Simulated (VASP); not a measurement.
# ZnSnN2 (Pmc2_1) in VASP: phonons with PBE

Aim: the phonons of ZnSnN2 with PBE.

Everything below comes from runs of VASP 6.6.1. Logs are shortened: lines on timing, memory, paths and dates and some standing lists are left out, and cuts for length are marked.

## (1) Starting point

It takes space group Pmc2_1 (No. 26, orthorhombic). Conventional cell: a = 3.409 Å, b = 5.892 Å, c = 5.541 Å, α = 90.00°, β = 90.00°, γ = 90.00°. Zn (site symmetry m) has 4 N at 2.06 to 2.08 Å as nearest neighbours. Sn (site symmetry m) has 4 N at 2.09 to 2.10 Å as nearest neighbours. Around N (site symmetry m) lie 2 Zn at 2.06 to 2.08 Å and 2 Sn at 2.09 Å. Around N (site symmetry m) lie 2 Zn at 2.07 Å and 2 Sn at 2.10 Å.

The cell was built by a generator and needn't be a form met in nature.

## (2) Phonons, PBE

Contents of POSCAR:

```
ZnSnN2
1.0
    3.4090800000      0.0000000000      0.0000000000
    0.0000000000      5.8915800000      0.0000000000
    0.0000000000      0.0000000000      5.5414200000
Zn Sn N
2 2 4
Direct
    0.0000000000      0.1679380000      0.4986160000
    0.0000000000      0.8320620000      0.9986160000
    0.5000000000      0.3286100000      0.9999220000
    0.5000000000      0.6713900000      0.4999220000
    0.0000000000      0.1611040000      0.8732090000
    0.5000000000      0.3337580000      0.3784300000
    0.5000000000      0.6662420000      0.8784300000
    0.0000000000      0.8388960000      0.3732090000
```

Contents of INCAR.step1:

```
SYSTEM = ZnSnN2
ALGO     = Normal         ! electronic algorithm
EDIFF    = 1E-8           ! SCF threshold, eV
EDIFFG   = -0.002         ! ionic threshold
ENCUT    = 520            ! plane-wave cutoff, eV
GGA      = PE             ! functional
IBRION   = 2              ! ionic algorithm
ISIF     = 3              ! what is computed and relaxed
ISMEAR   = 0              ! smearing method
KPAR     = 8            
LASPH    = .True.         ! aspherical terms in the spheres
LCHARG   = .False.        ! write CHGCAR
LREAL    = .False.        ! projectors in reciprocal space
LWAVE    = .False.        ! write WAVECAR
NELM     = 100            ! most SCF steps
NSW      = 40             ! ionic steps
PREC     = Accurate       ! precision mode
SIGMA    = 0.1            ! smearing width, eV
```

Contents of INCAR.step2:

```
SYSTEM = ZnSnN2
ALGO     = Normal         ! electronic algorithm
EDIFF    = 1E-8           ! SCF threshold, eV
ENCUT    = 520            ! plane-wave cutoff, eV
GGA      = PE             ! functional
IBRION   = 6              ! ionic algorithm
ISIF     = 2              ! what is computed and relaxed
ISMEAR   = 0              ! smearing method
KPAR     = 8            
LASPH    = .True.         ! aspherical terms in the spheres
LCHARG   = .False.        ! write CHGCAR
LREAL    = .False.        ! projectors in reciprocal space
LWAVE    = .False.        ! write WAVECAR
NELM     = 100            ! most SCF steps
NFREE    = 2            
NSW      = 1              ! ionic steps
POTIM    = 0.015          ! step
PREC     = Accurate       ! precision mode
SIGMA    = 0.1            ! smearing width, eV
```

Contents of KPOINTS:

```
k-points
0
Gamma
  8 5 5
  0 0 0
```

Potentials or basis: VASP PAW PBE potentials, release 64 (Zn, Sn_d, N).

Command:

```sh
cat potpaw_PBE.64/Zn/POTCAR potpaw_PBE.64/Sn_d/POTCAR potpaw_PBE.64/N/POTCAR > POTCAR
cp INCAR.step1 INCAR
mpirun -np 8 vasp_std > vasp.out
cp CONTCAR POSCAR
cp INCAR.step2 INCAR
mpirun -np 8 vasp_std > vasp.out
```

OUTCAR:

```text
SYSTEM = ZnSnN2
   EDIFF = 1E-8
   ENCUT = 520
   GGA = PE
   IBRION = 6
   ISIF = 2
   ISMEAR = 0
   LASPH = .True.
   LREAL = .False.
   NELM = 100
   NFREE = 2
   NSW = 1
   POTIM = 0.015
   PREC = Accurate

 ion  position               nearest neighbor table
   1  0.000  0.168  0.499-   8 2.06   6 2.07   6 2.07   5 2.08   3 3.38   3 3.38   4 3.39   4 3.39
                             3 3.39   3 3.39
   2  0.000  0.832  0.999-   5 2.06   7 2.07   7 2.07   8 2.08   4 3.38   4 3.38   3 3.39   3 3.39
                             4 3.39   4 3.39
   3  0.500  0.329  1.000-   5 2.09   5 2.09   6 2.10   7 2.10   1 3.38   1 3.38   2 3.39   2 3.39
                             1 3.39   1 3.39   4 3.43   4 3.43
   4  0.500  0.671  0.500-   8 2.09   8 2.09   7 2.10   6 2.10   2 3.38   2 3.38   1 3.39   1 3.39
                             2 3.39   2 3.39   3 3.43   3 3.43
   5  0.000  0.161  0.873-   2 2.06   1 2.08   3 2.09   3 2.09
   6  0.500  0.334  0.378-   1 2.07   1 2.07   3 2.10   4 2.10
   7  0.500  0.666  0.878-   2 2.07   2 2.07   4 2.10   3 2.10
   8  0.000  0.839  0.373-   1 2.06   2 2.08   4 2.09   4 2.09

  LATTYP: Found a simple orthorhombic cell.
 ALAT       =     3.4092499268
 B/A-ratio  =     1.6255244968
 C/A-ratio  =     1.7282657910

  Lattice vectors:

 A1 = (  -3.4092499268,   0.0000000000,   0.0000000000)
 A2 = (   0.0000000000,   0.0000000000,   5.5418192717)
 A3 = (   0.0000000000,   5.8920900214,   0.0000000000)

Analysis of symmetry for initial positions (statically):
=====================================================================
 Subroutine PRICEL returns:
 Original cell was already a primitive cell.

 Routine SETGRP: Setting up the symmetry group for a
 simple orthorhombic supercell.

 Subroutine GETGRP returns: Found  4 space group operations
 (whereof  2 operations were pure point group operations)
 out of a pool of  8 trial point group operations.

The static configuration has the point symmetry C_1h.
 The point group associated with its full space group is C_2v.

[... 303 lines left out ...]

 number of electron      72.0000003 magnetization

------------------------ aborting loop because EDIFF is reached ----------------------------------------
[... 79 lines left out ...]
--------------------------------------- Ionic step       25  -------------------------------------------

 number of electron      72.0000004 magnetization

 Free energy of the ion-electron system (eV)
  ---------------------------------------------------
  ext. energy  EPLUGINS =         0.00000000
  ---------------------------------------------------
  free energy    TOTEN  =       -42.86041997 eV

  energy without entropy =      -42.85946092  energy(sigma->0) =      -42.85994044

 E-fermi :   5.1362     XC(G=0): -10.9059

 val. band max:        5.1282525240   @ k =   0.0000   0.0000   0.0000
 cond. band min:       6.1209258685   @ k =   0.0000   0.2000   0.0000
 fundamental gap:      0.9926733444
 Fermi energy:         5.1361983006

 k-point     1 :       0.0000    0.0000    0.0000
  band No.  band energies     occupation
      1     -15.9787      2.00000
      2     -15.9405      2.00000
      3     -15.8891      2.00000
      4     -15.7543      2.00000
      5     -15.7500      2.00000
      6     -15.7386      2.00000
[... 1093 lines left out ...]
     42      11.1892      0.00000
     43      11.7914      0.00000

 [... further k-points ...]
[... 5 lines left out ...]
  --------------------------------------------------------------------------------------
  -------------------------------------------------------------------------------------
  Total       -0.0646371     -0.0932358      0.2239154      0.0000000     -0.0258834      0.0000000
  in kB       -0.9302762     -1.3418777      3.2226555      0.0000000     -0.3725218      0.0000000
  external PRESSURE =       0.3168339 kB  Pullay stress =       0.0000000 kB
[... 23 lines left out ...]
  FREE ENERGIE OF THE ION-ELECTRON SYSTEM (eV)
  ---------------------------------------------------
  free  energy   TOTEN  =       -42.8604199672 eV

  energy  without entropy=      -42.8594609205  energy(sigma->0) =      -42.85994044

 INTERNAL STRAIN TENSORS FROM DISPLACED ATOMS
 ============================================

 INTERNAL STRAIN TENSOR FOR ION    1 for displacements in x,y,z  (eV/Angst):
          X           Y           Z          XY          YZ          ZX
  --------------------------------------------------------------------------------
  x     0.00000     0.00000     0.00000     3.37855     0.00000    -2.23841
  y     3.78556    -4.30704     1.23703     0.00000    -2.17450     0.00000
  z    -2.21883    -2.31697     3.74580     0.00000     0.81746     0.00000

 INTERNAL STRAIN TENSOR FOR ION    8 for displacements in x,y,z  (eV/Angst):
          X           Y           Z          XY          YZ          ZX
  --------------------------------------------------------------------------------
  x     0.00000     0.00000     0.00000   -12.41115     0.00000     7.54014
  y   -10.05700     2.75391     0.34396     0.00000     5.41274     0.00000
  z     5.94970     4.05100    -3.81227     0.00000    -1.87513     0.00000

 Eigenvectors and eigenvalues of the dynamical matrix
 ----------------------------------------------------

   1 f  =   18.214881 THz   114.447473 2PiTHz  607.583032 cm-1    75.330661 meV
             X         Y         Z           dx          dy          dz
      0.000000  0.989378  2.763195    -0.000000    0.015804    0.017937
      0.000000  4.902712  5.534105    -0.000000    0.015804   -0.017937
      1.704625  1.936121  5.541396    -0.000000   -0.073653   -0.040335
      1.704625  3.955969  2.770486    -0.000000   -0.073653    0.040335
      0.000000  0.949126  4.839153     0.000000   -0.155750   -0.223331
      1.704625  1.966577  2.097240    -0.000000    0.336013    0.552573
      1.704625  3.925513  4.868150    -0.000000    0.336013   -0.552573
      0.000000  4.942964  2.068243     0.000000   -0.155750    0.223331
[... 243 lines left out ...]
  24 f/i=    0.011333 THz     0.071207 2PiTHz    0.378024 cm-1     0.046869 meV
             X         Y         Z           dx          dy          dz
      0.000000  0.989378  2.763195    -0.000000   -0.000852    0.391494
      0.000000  4.902712  5.534105    -0.000000    0.000852    0.391494
      1.704625  1.936121  5.541396    -0.000000    0.000354    0.529730
      1.704625  3.955969  2.770486    -0.000000   -0.000354    0.529730
      0.000000  0.949126  4.839153    -0.000000    0.000245    0.181709
      1.704625  1.966577  2.097240    -0.000000   -0.000115    0.181934
      1.704625  3.925513  4.868150    -0.000000    0.000115    0.181934
      0.000000  4.942964  2.068243    -0.000000   -0.000245    0.181709

 ELASTIC MODULI CONTR FROM IONIC RELAXATION (kBar)
 Direction    XX          YY          ZZ          XY          YZ          ZX
 --------------------------------------------------------------------------------
 XX        -494.6099    188.2073    252.5284     -0.0000      0.0000      0.0000
 YY         188.2073   -628.1465    241.1184     -0.0000      0.0000      0.0000
 ZZ         252.5284    241.1184   -649.8919     -0.0000     -0.0000     -0.0000
 XY          -0.0000     -0.0000     -0.0000   -394.1118     -0.0000      0.0000
 YZ           0.0000      0.0000     -0.0000     -0.0000   -210.4189      0.0000
 ZX           0.0000      0.0000     -0.0000      0.0000      0.0000   -153.7928
 --------------------------------------------------------------------------------
```

OSZICAR.step1:

```text
N       E                     dE             d eps       ncg     rms          rms(c)
DAV:   1     0.799458491522E+03    0.79946E+03   -0.34704E+04  3951   0.256E+03
DAV:   2     0.100305574444E+03   -0.69915E+03   -0.68107E+03  3878   0.641E+02
DAV:   3    -0.394204524325E+02   -0.13973E+03   -0.13705E+03  4209   0.235E+02
[... 23 lines left out ...]
DAV:   5    -0.428621618457E+02    0.40676E-06   -0.20200E-07  5259   0.734E-03    0.464E-04
DAV:   6    -0.428621618056E+02    0.40085E-07   -0.77185E-08  3770   0.211E-03    0.250E-04
DAV:   7    -0.428621618267E+02   -0.21140E-07   -0.13934E-09  2283   0.644E-04    0.159E-04
DAV:   8    -0.428621618394E+02   -0.12646E-07   -0.25090E-09  2271   0.366E-04    0.755E-05
DAV:   9    -0.428621618359E+02    0.34906E-08   -0.49931E-10  2247   0.197E-04
   2 F= -.42862162E+02 E0= -.42861677E+02  d E =-.599252E-06
```

It took 20 min on 8 MPI ranks of Intel Xeon Platinum 8488C (Sapphire Rapids), shared host; peak memory 0.78 GiB.

What came out:

```yaml
Highest_phonon_frequency_at_Γ_LO-TO_splitting_left_out: 608 cm⁻¹
```

Phonon frequencies in cm⁻¹ (negative: imaginary):
| q point | frequencies |
| --- | --- |
| (0.000, 0.000, 0.000) | 0 0 0 84 101 109 132 136 166 215 227 243 391 395 416 439 470 506 545 548 555 567 595 608 |
